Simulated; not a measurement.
A set of 12 reactions (hydrogen abstraction), with CCSD(T)/CBS values in kJ/mol:

```
                                                        reaction      ΔE
                                  `CSC` + Cl• → `[CH2]SC`• + HCl   -24.8
      `[OH][GeH2][GeH3]` + `[SiH3]`• → `[OH][GeH][GeH3]`• + SiH₄   -40.6
           `[SiH3][SbH][Cl]` + `[OH]`• → `[SiH3][Sb][Cl]`• + H₂O  -242.4
            `C[CH2][GeH3]` + `[OH]`• → `[CH2][CH2][GeH3]`• + H₂O   -83.2
                `O[SiH2]S[SiH3]` + Cl• → `O[SiH2]S[SiH2]`• + HCl   -49.3
                           `CC=O` + `[SiH3]`• → `C[C]=O`• + SiH₄    -5.1
               `[SiH3][SbH][Cl]` + Cl• → `[SiH3][Sb][Cl]`• + HCl  -163.4
               `O[SiH](O)O` + `[SiH3]`• → `[O][SiH](O)O`• + SiH₄   137.1
         `[SiH3][NH][GeH3]` + `[OH]`• → `[SiH3][N][GeH3]`• + H₂O   -37.9
                 `C[CH2][GeH3]` + F• → `[CH2][CH2][GeH3]`• + H–F  -149.6
`[SiH3][NH][GeH3]` + `F[C](F)F`• → `[SiH3][N][GeH3]`• + `FC(F)F`    12.8
                     `O[SiH](O)O` + `[OH]`• → `O[Si](O)O`• + H₂O   -95.6
```

Isolated molecules relaxed with PBE0-D4/def2-TZVP; ΔE leaves out vibrations. CCSD(T)/CBS adds triple-zeta CCSD(T) − MP2 to the extrapolated MP2 energy (def2 sets, frozen cores). This one scheme is used for every species, atoms too. Functionals use def2-TZVPP. B3LYP here is the variant with VWN-RPA as its local correlation; programs differ in this. No spin–orbit coupling; open shells (•) take unrestricted orbitals. Spin–orbit coupling would lower the free atoms: a little for Cl, F. def2 core potentials past Kr. Bonds to Ge, Sb are less sure, by a few kJ/mol each and by 10 to 20 or more in all where they break to atoms, as the def2 sets lack core-valence functions. Scalar relativity is left out up to krypton. One conformer a species, not always the lowest.

Task: Give the mean, mean absolute and largest difference (level minus CCSD(T)/CBS, kJ/mol) for: r2SCAN-D4, PBE0-D4, B3LYP-D4, ωB97M-V, B2PLYP, r2SCAN, HF/def2-TZVPP, MP2/def2-TZVPP, CCSD/def2-TZVPP, CCSD(T)/def2-TZVPP, HF/def2-QZVPP, MP2/def2-QZVPP, HF/CBS(def2), CCSD/CBS(def2). (An estimate is asked.)

Result: Computed: 
| level | mean | mean absolute | largest |
| --- | --- | --- | --- |
| r2SCAN-D4 | -5.6 | 7.3 | -19.3 |
| PBE0-D4 | -1.0 | 5.3 | -12.9 |
| B3LYP-D4 | -1.5 | 5.7 | -17.5 |
| ωB97M-V | -0.8 | 6.7 | -14.2 |
| B2PLYP | 0.0 | 3.3 | -8.4 |
| r2SCAN | -5.9 | 7.5 | -19.5 |
| HF/def2-TZVPP | 29.8 | 44.8 | 85.2 |
| MP2/def2-TZVPP | 0.7 | 10.2 | 23.9 |
| CCSD/def2-TZVPP | 7.4 | 10.1 | 17.5 |
| CCSD(T)/def2-TZVPP | 4.8 | 6.2 | 12.8 |
| HF/def2-QZVPP | 29.0 | 43.9 | 83.7 |
| MP2/def2-QZVPP | -2.3 | 12.6 | 27.7 |
| HF/CBS(def2) | 28.9 | 43.8 | 83.5 |
| CCSD/CBS(def2) | 2.6 | 3.9 | 7.4 |

The largest T1 diagnostic in the set is 0.019, for `C[C]=O`• (customary mark 0.045).

CCSD(T)/CBS is a level of theory with its own doubt, and the functionals carry their triple-zeta basis error, so these figures describe this set and don't rank the functionals.

Wall-clock times of runs on species here (2 to 11 atoms): PBE0-D4/def2-TZVPP single point (25 runs), 0.15 to 15 s each on 2 to 4 threads; r2SCAN-D4/def2-TZVPP single point (25 runs), 0.45 to 25 s each on 2 to 4 threads; CCSD(T)/def2-QZVPP single point (8 runs), 0.75 to 44 s each on 2 to 4 threads, plus one NVIDIA H100 GPU for one of the runs; wB97M-V/def2-TZVPP single point (25 runs), 0.55 to 49 s each on 2 to 4 threads; MP2/def2-QZVPP single point (16 runs), 4.2 to 70 s each on 2 to 4 threads; PBE0-D4/def2-TZVP vibrational analysis (24 runs), 0.8 s to 2.2 min each on 2 to 4 threads. They ran on various AMD EPYC, Arm Neoverse and Intel Xeon processors (where recorded). Some hosts and some GPUs were shared, so the times are rough. The program was a development build.
